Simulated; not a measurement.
# From a trial cell to the properties of YbZn in the CsCl-type structure

**The experiment.** The Crystallography Open Database holds a cell as deposited of cubic YbZn (space group Pm-3m), temperature not stated (1966): a = 3.629 Å, 23.90 Å³/atom.

Method: PBE, scalar-relativistic; no spin polarisation; PAW, 420 eV, Γ-centred 10×10×10 mesh, 0.05 eV Gaussian smearing. The datasets are the program's generated set soft_2.

The start was a prototype's sites filled with these elements; the Crystallography Open Database holds the compound in this structure.

The first cell, 1 % over the database's volume:

```
Yb Zn
1.0
     3.64106    0.00000    0.00000
     0.00000    3.64106    0.00000
     0.00000    0.00000    3.64106
Yb Zn
1 1
Direct
  0.00000 0.00000 0.00000
  0.50000 0.50000 0.50000
```

The first steps of the search for zero pressure:

```
run  level    k-mesh        kind  V (Å³/atom)  P (GPa)  gap on the mesh (eV)
  1    PBE  10×10×10  fixed cell        24.14     -1.7                 metal
  2    PBE  10×10×10  fixed cell        23.86     -1.3                 metal
```

At which volume does PBE reach zero pressure?

23.08 Å³/atom, about 4.4 % under the start.

The steps that followed:

```
run  level    k-mesh        kind  V (Å³/atom)  P (GPa)  E − E(final) (meV/atom)  gap on the mesh (eV)
  3    PBE  10×10×10  fixed cell        23.08      0.0                      0.0                 metal
```

The cell is relaxed to zero pressure at this level.

The final structure (symmetry read at 0.01 Å). The structure is cubic, space group Pm-3m (No. 221). Conventional cell: a = 3.587 Å, b = 3.587 Å, c = 3.587 Å, α = 90.00°, β = 90.00°, γ = 90.00°. Around Yb (site symmetry m-3m) lie 8 Zn at 3.11 Å. Around Zn (site symmetry m-3m) lie 8 Yb at 3.11 Å. (Neighbours are counted to 15 % beyond the shortest distance.)

| atom | site | symmetry | x | y | z |
| --- | --- | --- | --- | --- | --- |
| Yb | 1a | m-3m | 0.0000 | 0.0000 | 0.0000 |
| Zn | 1b | m-3m | 0.5000 | 0.5000 | 0.5000 |

At the final geometry the gap, band path included, is zero (metallic). The equation of state gives B0 = 43 GPa and B0′ = 5.1. Against the elements' standard states, run alike and uncorrected, the formation energy is -0.32 eV/atom. 

**Comparison.** The computed cell (3.587 Å, 23.08 Å³/atom) differs from the database's by −3.4 % in volume, about −1.1 % in length. PBE more often overestimates volumes; a smaller cell in an f-electron compound without U suggests that the f electrons bond too much.

Without a U the 4f levels of Yb lie too near the Fermi level, so their share of the states there, and what hangs on it, is overstated. Scalar-relativistic only: spin–orbit splittings of the heavy atoms' levels are missing. Spin polarisation wasn't allowed in this run, so with an open shell this may not be the ground state.

Cost: 11 of the runs behind this (PBE single point; inputs of 2 atoms) took 1.9 to 12 s of wall time each (median 2.5 s), on 2 threads of Arm Neoverse V1. Launch command: `dft run input.yaml --threads 2 --pin off --max-ram 2662MiB --backend cpu --events-out ev --progress --plain --runs-dir out`. The hosts were shared with other jobs. The program was a development build.
